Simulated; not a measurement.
**Two states of VIr₃**

```
Ir V
1.0
     3.79443    0.00000    0.00000
    -0.00053    3.89251    0.00000
     0.00000    0.00000   18.94879
Ir V
3 1
Direct
  0.48974 0.99059 0.46660
  0.51402 0.53317 0.54621
  0.01769 0.48149 0.44858
  0.02455 0.99111 0.55142
```

Level: r2SCAN, dipole correction along c; 500 eV; 5×5×1 (shifted by 0, 0.5, 0 steps) mesh; fermi-dirac occupations (width 0.0488 eV); the program, fixed geometry.

State A: Ir1 up, Ir2 up, Ir3 up, V4 down (collinear spin). State B: no moments (no spin polarisation).

**Question.** Which state is lower, and how do they differ?

**Answer.** State A is lower by 10.9 meV an atom at zero smearing; in free energy at this smearing B lies +9.4 meV an atom from A.

```tsv
state	free energy (meV/atom)	largest moment in a small sphere (μB)	net moment (μB/cell)	gap on mesh (eV)	pressure (GPa)	largest force (eV/Å)
A	0.0	1.07	0.35	metal	-1.0	3.74
B	9.4	0.00	0.00	metal	-1.7	3.63
```

Origin: a slab in vacuum, so it need not be a known compound. Caveats: the exchange-correlation potential is rough where the density is thin; the k mesh is coarse if the cell is a metal; atoms or cell far from equilibrium; stress is the mean over slab and vacuum.

Timing: of two timed runs behind this (inputs of 4 atoms), the shorter needed 2 min of wall time and the longer 3.5 min, on one thread (processor not recorded). The program was a development build.
